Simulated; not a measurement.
# CdTe: reading a single point

```xyz
6
Lattice="4.4104 0.0000 0.0000 -2.1722 3.8254 0.0000 0.0000 0.0000 25.0481" Properties=species:S:1:pos:R:3 pbc="T T T"
Cd    3.1525    0.9277    9.5345
Cd    0.6811    2.0234   13.0596
Cd   -1.4914    3.1825   16.5481
Te   -1.4459    3.3716    8.5000
Te    3.0515    0.6140   12.0114
Te    1.1390    2.0043   15.8391
```

Single point with PBEsol, dipole correction along c with an applied field of 0.068 V/Å, no spin polarisation. Cutoff 420 eV, PAW datasets, 5×5×1 (shifted by 0.5, 0.5, 0 steps) k mesh, fermi-dirac filling (width 0.0324 eV).

Charges: Bader charges in e: Cd +0.31 to +0.40, Te -0.37 to -0.33. In the mean Cd gives up most and Te takes most.
Electronic structure: It is a metal, with about 2.1 states/eV a cell as the mean within 0.25 eV of the Fermi level.
Forces: The largest is on Cd3: 7.04 eV/Å, components (5.82, 3.46, 1.91). It makes 176° with the line to a nearest neighbour, Te6 at 2.25 Å, pointing away from it.
Contacts: Cd–Te at 2.25 Å: least valence density 0.84 e/Å³ and ELF 0.38 there. Both are smooth PAW fields, read partly inside the augmentation spheres.

Origin: a slab in vacuum, so it need not be a known compound. Caveats: the exchange-correlation potential is rough where the density is thin; the k mesh is coarse if the cell is a metal; atoms or cell far from equilibrium; stress is the mean over slab and vacuum.

Timing: the run behind this (6 atoms in its input) took 41 s of wall time on 2 threads (processor not recorded). The program was a development build.
